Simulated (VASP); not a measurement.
# W3C4 in VASP: single point with PBE

Aim: the single point of W3C4 with PBE.

Program: VASP 6.6.1. These are calculated values, not measurements. Logs are shortened: lines on timing, memory, paths and dates and some standing lists are left out, and cuts for length are marked.

### 1 The slab as given

The cell holds a slab with vacuum, 7 atoms: a = 2.920 Å, b = 2.920 Å, c = 29.333 Å, α = 90.00°, β = 90.00°, γ = 120.00°.

The cell was built by a generator and needn't be a form met in nature.

### 2 Single point, PBE

The input, INCAR:

```
PREC = Accurate
ENCUT = 520
EDIFF = 1E-6
ISMEAR = 1
SIGMA = 0.1
LREAL = F
LASPH = T
NELM = 100
ALGO = Fast
ISIF = 2
LWAVE = F
LCHARG = F
LDIPOL = T
IDIPOL = 3
DIPOL = 0.5 0.5 0.341
GGA = PE
NBANDS = 38
```

The input, KPOINTS:

```
Automatic mesh
0
Gamma
  21 21 1
```

The input, POSCAR:

```
W3C4
1.0
    1.4602435473      2.5292160153      0.0000000000
   -2.9204870946      0.0000000000      0.0000000000
    0.0000000000      0.0000000000     29.3328597884
C W
4 3
Direct
    0.6666666667      0.3333333333      0.2045487567
    0.6666666667      0.3333333333      0.2935517191
    0.6666666667      0.3333333333      0.3884533677
    0.6666666667      0.3333333333      0.4803453939
    0.0000000000      0.0000000000      0.2418923462
    0.0000000000      0.0000000000      0.3410300747
    0.0000000000      0.0000000000      0.4393195672
```

Potentials or basis: VASP PAW PBE potentials, release 64 (C, W_sv).

Launch:

```bash
$ cat potpaw_PBE.64/C/POTCAR potpaw_PBE.64/W_sv/POTCAR > POTCAR
$ mpirun -np 1 vasp_std > vasp.out
```

OUTCAR:

```text
PREC = Accurate
   ENCUT = 520
   EDIFF = 1E-6
   ISMEAR = 1
   LREAL = F
   LASPH = T
   NELM = 100
   ISIF = 2
   GGA = PE

 ion  position               nearest neighbor table
   1  0.667  0.333  0.205-   5 2.01   5 2.01   5 2.01
   2  0.667  0.333  0.294-   6 2.19   6 2.19   6 2.19   5 2.27   5 2.27   5 2.27
   3  0.667  0.333  0.388-   6 2.19   6 2.19   6 2.19   7 2.25   7 2.25   7 2.25
   4  0.667  0.333  0.480-   7 2.07   7 2.07   7 2.07
   5  0.000  0.000  0.242-   1 2.01   1 2.01   1 2.01   2 2.27   2 2.27   2 2.27   6 2.91
   6  0.000  0.000  0.341-   3 2.19   3 2.19   3 2.19   2 2.19   2 2.19   2 2.19   7 2.88   5 2.91

   7  0.000  0.000  0.439-   4 2.07   4 2.07   4 2.07   3 2.25   3 2.25   3 2.25   6 2.88

  LATTYP: Found a hexagonal cell.
 ALAT       =     2.9204870946
 C/A-ratio  =    10.0438244850

  Lattice vectors:

 A1 = (   1.4602435473,   2.5292160153,   0.0000000000)
 A2 = (  -2.9204870946,   0.0000000000,   0.0000000000)
 A3 = (   0.0000000000,   0.0000000000,  29.3328597884)

Analysis of symmetry for initial positions (statically):
=====================================================================
 Subroutine PRICEL returns:
 Original cell was already a primitive cell.

 Routine SETGRP: Setting up the symmetry group for a
 hexagonal supercell.

 Subroutine GETGRP returns: Found  6 space group operations
 (whereof  6 operations were pure point group operations)
 out of a pool of 24 trial point group operations.

The static configuration has the point symmetry C_3v.

Analysis of symmetry for dynamics (positions and initial velocities):
=====================================================================
 Subroutine PRICEL returns:
 Original cell was already a primitive cell.

 Routine SETGRP: Setting up the symmetry group for a
 hexagonal supercell.

 Subroutine GETGRP returns: Found  6 space group operations
 (whereof  6 operations were pure point group operations)
 out of a pool of 24 trial point group operations.

The dynamic configuration has the point symmetry C_3v.

 Subroutine INISYM returns: Found  6 space group operations
 (whereof  6 operations are pure point group operations),
 and found     1 'primitive' translations

----------------------------------------------------------------------------------------

                                     Primitive cell

  volume of cell :     216.6684

  direct lattice vectors                    reciprocal lattice vectors
     1.460243547  2.529216015  0.000000000     0.000000000  0.395379435  0.000000000
    -2.920487095  0.000000000  0.000000000    -0.342408635  0.197689718  0.000000000
     0.000000000  0.000000000 29.332859788     0.000000000  0.000000000  0.034091459

  length of vectors
     2.920487095  2.920487095 29.332859788     0.395379435  0.395379435  0.034091459

  position of ions in fractional coordinates (direct lattice)
     0.666666667  0.333333333  0.204548757
     0.666666667  0.333333333  0.293551719
     0.666666667  0.333333333  0.388453368
     0.666666667  0.333333333  0.480345394
     0.000000000  0.000000000  0.241892346
     0.000000000  0.000000000  0.341030075
     0.000000000  0.000000000  0.439319567

  ion indices of the primitive-cell ions
   primitive index   ion index
                 1           1
                 2           2
                 3           3
                 4           4
                 5           5
                 6           6
                 7           7

----------------------------------------------------------------------------------------

 KPOINTS: Automatic mesh

Automatic generation of k-mesh.
 Grid dimensions read from file:
 generate k-points for:   21   21    1

 Generating k-lattice:

  Cartesian coordinates                     Fractional coordinates (reciprocal lattice)
     0.000000000  0.018827592  0.000000000     0.047619048  0.000000000  0.000000000
    -0.016305173  0.009413796  0.000000000    -0.000000000  0.047619048  0.000000000
     0.000000000  0.000000000  0.034091459     0.000000000  0.000000000  1.000000000

  Length of vectors
     0.018827592  0.018827592  0.034091459

  Shift w.r.t. Gamma in fractional coordinates (k-lattice)
     0.000000000  0.000000000  0.000000000

 Subroutine IBZKPT returns following result:
 ===========================================

 Found     48 irreducible k-points:

 Following reciprocal coordinates:
            Coordinates               Weight
  0.000000  0.000000  0.000000      1.000000
  0.047619  0.000000  0.000000      6.000000
  0.095238  0.000000  0.000000      6.000000
  0.142857  0.000000  0.000000      6.000000
  0.190476  0.000000  0.000000      6.000000
  0.238095  0.000000  0.000000      6.000000
[... 16 lines left out ...]
  0.142857  0.095238  0.000000     12.000000
  0.190476  0.095238  0.000000     12.000000
 [... further k-points ...]
   k-points           NKPTS =     48   k-points in BZ     NKDIM =     48   number of bands    NBANDS=     38
   number of dos      NEDOS =    301   number of ions     NIONS =      7
   total plane-waves  NPLWV = 129024
   dimension x,y,z NGX =    24 NGY =   24 NGZ =  224
   dimension x,y,z NGXF=    48 NGYF=   48 NGZF=  448
   ions per type =               4   3
   NGX,Y,Z   is equivalent  to a cutoff of  13.66, 13.66, 12.70 a.u.
   NGXF,Y,Z  is equivalent  to a cutoff of  27.32, 27.32, 25.39 a.u.
 SYSTEM =  unknown system
   PREC   = accura    normal or accurate (medium, high low for compatibility)
   ISTART =      0    job   : 0-new  1-cont  2-samecut
   ICHARG =      2    charge: 1-file 2-atom 10-const
   ISPIN  =      1    spin polarized calculation?
   LNONCOLLINEAR =      F non collinear calculations
   LSORBIT =      F    spin-orbit coupling
   LASPH  =      T    aspherical Exc in radial PAW
   ENCUT  =  520.0 eV  38.22 Ry    6.18 a.u.   5.43  5.43 54.54*2*pi/ulx,y,z
   NELM   =    100;   NELMIN=  2; NELMDL= -5     # of ELM steps
   EDIFF  = 0.1E-05   stopping-criterion for ELM
   LREAL  =      F    real-space projection
   EDIFFG = 0.1E-04   stopping-criterion for IOM
   NSW    =      0    number of steps for IOM
   IBRION =     -1    ionic relax: 0-MD 1-quasi-New 2-CG
   NFREE  =      0    steps in history (QN), initial steepest desc. (CG)
   ISIF   =      2    stress and relaxation
   ISYM   =      2    0-nonsym 1-usesym 2-fastsym
   POTIM  = 0.5000    time-step for ionic-motion
   TEBEG  =    0.0;   TEEND  =   0.0 temperature during run
   PSTRESS=    0.0 pullay stress
   NELECT =      58.0000    total number of electrons
   NUPDOWN=      -1.0000    fix difference up-down
   EMIN   =  10.00;   EMAX   =-10.00  energy-range for DOS
   EFERMI =   0.00;   METHOD = LEGACY
   ISMEAR =     1;   SIGMA  =   0.10  broadening in eV -4-tet -1-fermi 0-gaus
   EFERMI_NEDOS =   21; number of points for ismear=-14 and -15
   IALGO  =     68    algorithm
   IMIX   =      4    mixing-type and parameters
     AMIX     =   0.40;   BMIX     =  1.00
     AMIX_MAG =   1.60;   BMIX_MAG =  1.00
  volume/ion in A,a.u.               =      30.95       208.88
  Fermi-wavevector in a.u.,A,eV,Ry     =   1.055081  1.993813 15.145937  1.113195
  Thomas-Fermi vector in A             =   2.190265
   LORBIT       =      0    0 simple, 1 ext, 2 COOP (PROOUT), +10 PAW based schemes
   GGA     = PE    functional components
   LHFCALC =     F    Hartree Fock is set to
   AEXX    =    0.0000 exact exchange contribution
   IVDW    =     0    specifies the selected vdW correction
   LEPSILON=     F    determine dielectric tensor
   LRPA    =     F    only Hartree local field effects (RPA)
 non-spin polarized calculation
 RMM-DIIS sequential band-by-band and
 Methfessel and Paxton  Order N= 1 SIGMA  =   0.10
  energy-cutoff  :      520.00
  volume of cell :      216.67
 maximum number of plane-waves:      5977
 NGX is ok and might be reduce to    24
   NGX = 11   NGY = 11   NGZ =109

 dipolmoment           0.000000      0.000000      0.004667 electrons x Angstroem

 number of electron      58.0000004 magnetization

 dipolmoment           0.000000      0.000000     -0.002237 electrons x Angstroem

 Free energy of the ion-electron system (eV)
  ---------------------------------------------------
  ext. energy  EPLUGINS =         0.00000000
  ---------------------------------------------------
  free energy    TOTEN  =       -71.11603246 eV

  energy without entropy =      -71.11555780  energy(sigma->0) =      -71.11587424

 E-fermi :  -0.9367     XC(G=0):  -4.9706

 val. band max:       -0.9474982073   @ k =   0.4762   0.0000   0.0000
 cond. band min:      -0.9266349975   @ k =   0.4762   0.0476   0.0000
 fundamental gap:      0.0208632098
 Fermi energy:        -0.9366875338

 k-point     1 :       0.0000    0.0000    0.0000
  band No.  band energies     occupation
      1     -74.7357      2.00000
      2     -74.7213      2.00000
      3     -74.7125      2.00000
      4     -39.2690      2.00000
      5     -39.0214      2.00000
      6     -38.8282      2.00000
[... 30 lines left out ...]
     37       4.0008      0.00000
     38       4.8843      0.00000

 k-point     2 :       0.0476    0.0000    0.0000
  band No.  band energies     occupation
      1     -74.7345      2.00000
      2     -74.7201      2.00000
      3     -74.7112      2.00000
      4     -39.2656      2.00000
      5     -39.0184      2.00000
      6     -38.8258      2.00000
[... 30 lines left out ...]
     37       4.1163      0.00000
     38       4.8312      0.00000
[... 859 lines left out ...]
     37       4.1643      0.00000
     38       4.4153      0.00000

 k-point    24 :       0.1905    0.0952    0.0000
  band No.  band energies     occupation
      1     -74.7076      2.00000
      2     -74.6928      2.00000
      3     -74.6843      2.00000
      4     -39.1904      2.00000
      5     -39.1177      2.00000
      6     -39.0691      2.00000
[... 30 lines left out ...]
     37       4.2566      0.00000
     38       4.4064      0.00000

 [... further k-points ...]

------------------------ aborting loop because EDIFF is reached ----------------------------------------

 vacuum level on the upper side and lower side of the slab       (xc-potential included)        -0.192        -0.138

  FORCE on cell =-STRESS in cart. coord.  units (eV):
  Direction    XX          YY          ZZ          XY          YZ          ZX
  --------------------------------------------------------------------------------------
  -------------------------------------------------------------------------------------
  Total        6.3662601      6.3662601     -1.5205366      0.0000000      0.0000000      0.0000000
  in kB       47.0759766     47.0759766    -11.2437670      0.0000000      0.0000000      0.0000000
  external PRESSURE =      27.6360621 kB  Pullay stress =       0.0000000 kB

 VOLUME and BASIS-vectors are now :
 -----------------------------------------------------------------------------
  energy-cutoff  :      520.00
  volume of cell :      216.67
      direct lattice vectors                 reciprocal lattice vectors
     1.460243547  2.529216015  0.000000000     0.000000000  0.395379435  0.000000000
    -2.920487095  0.000000000  0.000000000    -0.342408635  0.197689718  0.000000000
     0.000000000  0.000000000 29.332859788     0.000000000  0.000000000  0.034091459

 POSITION                                       TOTAL-FORCE (eV/Angst)
 -----------------------------------------------------------------------------------
      0.00000      1.68614      6.00000        -0.000000      0.000000     -0.067626
      0.00000      1.68614      8.61071         0.000000      0.000000     -0.027322
      0.00000      1.68614     11.39445        -0.000000     -0.000000     -0.009570
      0.00000      1.68614     14.08990        -0.000000     -0.000000     -2.069063
      0.00000      0.00000      7.09539         0.000000      0.000000      0.029330
      0.00000      0.00000     10.00339         0.000000      0.000000     -0.203886
      0.00000      0.00000     12.88650         0.000000     -0.000000      2.348137
 -----------------------------------------------------------------------------------
    total drift:                               -0.000000     -0.000000      0.000202

  FREE ENERGIE OF THE ION-ELECTRON SYSTEM (eV)
  ---------------------------------------------------
  free  energy   TOTEN  =       -71.1160324641 eV

  energy  without entropy=      -71.1155577983  energy(sigma->0) =      -71.11587424

 vacuum level on the upper side and lower side of the slab         5.158         5.212
```

Wall time 18 min (1 thread of Intel Xeon Platinum 8488C (Sapphire Rapids), shared host); peak memory 0.56 GiB.

What came out:

```
Free energy            : -71.1160 eV
Largest force          : 2.348 eV/Å
Band gap on the k mesh : none (metal or under the smearing width)
```

Forces in eV/Å, atoms in the order of the input:
```
C    0.000  0.000 -0.068
C    0.000  0.000 -0.027
C    0.000  0.000 -0.010
C    0.000  0.000 -2.069
W    0.000  0.000  0.029
W    0.000  0.000 -0.204
W    0.000  0.000  2.348
```

Levels at points of the mesh, in eV from the Fermi level:
| k point | band 25 | band 26 | band 27 | band 28 | band 29 | band 30 | band 31 | band 32 | band 33 | band 34 |
| --- | --- | --- | --- | --- | --- | --- | --- | --- | --- | --- |
| (0.00, 0.00, 0.00) | -2.14 | -1.47 | -1.47 | 0.08 | 0.64 | 0.64 | 1.16 | 2.11 | 2.11 | 2.67 |

The run has no spin-orbit coupling, so splittings on W are missing.
